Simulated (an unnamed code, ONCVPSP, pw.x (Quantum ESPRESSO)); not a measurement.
**From atom to crystal: ONCV potential for Si (Z = 14)**

ONCVPSP 4.0.1.1 (patched build) input, shortened (lines: element, Z, core and valence counts, functional; n l f; lmax; l rc ep ncon nbas qcut; lloc lpopt rc5 dvloc0; l nproj debl; icmod fcfact rcfact), PBE, scalar-relativistic:

```
  Si 14.00    3    2        4      upf
    1    0    2.00
    2    0    2.00
    2    1    6.00
    3    0    2.00
    3    1    2.00
    2
    0    1.80    0.00    4    7    4.40
    1    1.85    0.00    5    9    4.40
    2    1.80    0.11    4    8    5.00
    4    5    1.60    0.00
    0    1    3.40
    1    2    1.70
    2    2    1.30
    3    3.00    1.60
```

Atomic tests: cutoffs needed: 7.8 Ha and 11 Ha (the cutoffs (Ha) at which the residual kinetic energy of the hardest occupied pseudo-wave falls to 1 and 0.1 mHa per electron) The cutoffs count occupied waves only; projector 2 of the p channel, the hardest unoccupied one, needs 57 Ha at the loose tolerance.; ghost test: no bound ghost flagged; no localised positive-energy state flagged; largest excitation error: -58 meV (all-electron minus pseudo) for 3s1 3p0, out of 4 test configurations.

Crystal test: diamond Si in pw.x 7.5, no spin, 8³ k-points, Fermi–Dirac smearing 0.01 Ry, cutoffs 50/200 Ry. The reference is all-electron LAPW (unnamed code) with the same functional, mesh and smearing; V0 and B0 come from Birch–Murnaghan fits to the pressures at five volumes. Errors are pseudo minus all-electron; Δ is the rms difference of the E(V) curves that follow from these fits, minima aligned, over ±6 % about the mean V0. Mesh and smearing are coarse, so the numbers serve the comparison and aren't converged zero-temperature values; the lattice is a test structure that the element need not adopt.

All-electron: a0 = 5.469 Å (V0 = 20.45 Å³/atom), B0 = 88.5 GPa.

Task: How far does the potential miss the all-electron equation of state?

Result: mean pressure error (GPa): -0.39; a0 (Å): 5.461; a0 error (%): -0.14; B0 error (%): +2.1; Δ (meV/atom): 1.7.

| V (Å³/atom) | P all-electron (GPa) | P pseudo (GPa) |
| --- | --- | --- |
| 19.440 | 5.01 | 4.63 |
| 19.951 | 2.31 | 1.93 |
| 20.463 | -0.05 | -0.44 |
| 20.975 | -2.12 | -2.51 |
| 21.486 | -3.93 | -4.32 |

Task: At the middle volume, how do free energy and pressure move when the wave cutoff is lowered (ecutrho kept at four times it)?

Result:

| cutoff (Ry) | shift of F (meV/atom) | shift of P (GPa) |
| --- | --- | --- |
| 22 | +5.4 | -0.09 |
| 30 | +2.1 | -0.01 |
| 40 | +0.6 | +0.01 |

Input at the middle volume:

```
&control
  calculation='scf', prefix='x', pseudo_dir='./', outdir='./tmp', tstress=.true., disk_io='low'
/
&system
  ibrav=0, nat=2, ntyp=1, ecutwfc=50, ecutrho=200, nbnd=11,
  occupations='smearing', smearing='fd', degauss=0.01
/
&electrons
  conv_thr=1e-09, mixing_beta=0.4, electron_maxstep=70
/
ATOMIC_SPECIES
Si 1.0 Si.UPF
CELL_PARAMETERS angstrom
  0.00000000 2.73520428 2.73520428
  2.73520428 0.00000000 2.73520428
  2.73520428 2.73520428 0.00000000
ATOMIC_POSITIONS crystal
Si 0.0000 0.0000 0.0000
Si 0.2500 0.2500 0.2500
K_POINTS automatic
8 8 8 0 0 0
```

```bash
pw.x < Si.scf.in > Si.scf.out
```

Lines of the output:

```
Message from routine setup:
     using ibrav=0 with symmetry is DISCOURAGED, use correct ibrav instead
     lattice parameter (alat)  =       7.3098  a.u.
     unit-cell volume          =     276.1823 (a.u.)^3
     number of electrons       =         8.00
     number of Kohn-Sham states=           11
     kinetic-energy cutoff     =      50.0000  Ry
     charge density cutoff     =     200.0000  Ry
     scf convergence threshold =      1.0E-09
     Exchange-correlation= PBE
     number of k points=    29  Fermi-Dirac smearing, width (Ry)=  0.0100
     iteration #  1     ecut=    50.00 Ry     beta= 0.40
     total energy              =     -17.24879568 Ry
     estimated scf accuracy    <       0.05505813 Ry
     iteration #  2     ecut=    50.00 Ry     beta= 0.40
     total energy              =     -17.24604034 Ry
     estimated scf accuracy    <       0.01533815 Ry
     iteration #  3     ecut=    50.00 Ry     beta= 0.40
     total energy              =     -17.24673575 Ry
     estimated scf accuracy    <       0.00019993 Ry
     iteration #  4     ecut=    50.00 Ry     beta= 0.40
     total energy              =     -17.24675055 Ry
     estimated scf accuracy    <       0.00000166 Ry
     iteration #  5     ecut=    50.00 Ry     beta= 0.40
     total energy              =     -17.24675117 Ry
     estimated scf accuracy    <       0.00000014 Ry
     iteration #  6     ecut=    50.00 Ry     beta= 0.40
     total energy              =     -17.24675120 Ry
     estimated scf accuracy    <          7.2E-09 Ry
     iteration #  7     ecut=    50.00 Ry     beta= 0.40
     the Fermi energy is     6.2757 ev
!    total energy              =     -17.24675120 Ry
     estimated scf accuracy    <          6.5E-10 Ry
     smearing contrib. (-TS)   =      -0.00028138 Ry
     The total energy is F=E-TS. E is the sum of the following terms:
     one-electron contribution =       4.92908068 Ry
     hartree contribution      =       1.11160940 Ry
     xc contribution           =      -6.61230579 Ry
     ewald contribution        =     -16.67485410 Ry
     convergence has been achieved in   7 iterations
          total   stress  (Ry/bohr**3)                   (kbar)     P=       -4.40
```

The run at the middle volume (29 k-points, 7 iterations) took about 14 s on one core of a shared host (Neoverse-N1, 64 threads, 124 GiB, load 60).
